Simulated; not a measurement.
**Notes on Sc₂TlSb**

```
Sc Tl Sb
1.0
     4.73765    3.77489    0.10766
     4.73234   -3.76820   -0.01752
    -0.05422   -0.09482   -5.78041
Sc Tl Sb
4 2 2
Direct
  0.68208 0.00190 0.83618
  0.28836 0.00768 0.26573
  0.94264 0.70686 0.24805
  0.93421 0.32574 0.72608
  0.47097 0.52089 0.00591
  0.47590 0.52426 0.48134
  0.25788 0.80678 0.73025
  0.76058 0.25788 0.27173
```

Single point with r2SCAN, no spin polarisation. Cutoff 500 eV, PAW datasets, 3×3×3 Γ-centred k mesh, fermi-dirac filling (width 0.1 eV).

- Stress: The pressure is 9.8 GPa (compression positive), so with the atoms held at these fractions the cell would first expand; the forces are large, so a full relaxation may end otherwise. The principal stresses -5.2, 16.6, 17.9 GPa differ, so its shape would change too.
- Forces: The largest is on Sb7: 9.56 eV/Å, components (0.96, -9.50, -0.54). It makes 146° with the line to a nearest neighbour, Tl6 at 2.43 Å, pointing away from it.
- At the Fermi level: It is a metal on this mesh, though the bands barely overlap, with about 8.1 states/eV a cell as the mean within 0.25 eV of the Fermi level, mostly Sc d (74 %).
- Contacts: Tl–Sb at 2.43 Å: least valence density 0.64 e/Å³ and ELF 0.40 there. Tl–Tl at 2.75 Å: least valence density 0.36 e/Å³ and ELF 0.24 there. Sc–Sc at 2.82 Å: least valence density 0.21 e/Å³ and ELF 0.28 there. These are pseudo-fields; inside the PAW spheres they differ from the all-electron ones.

Origin: a known structure type with other elements, at an estimated volume, so it need not be a known compound. Caveats: the k mesh is coarse if the cell is a metal; atoms or cell far from equilibrium.

The run behind this (8 atoms in its input) took 3.2 min (wall time) on one thread (processor not recorded). The program was a development build.
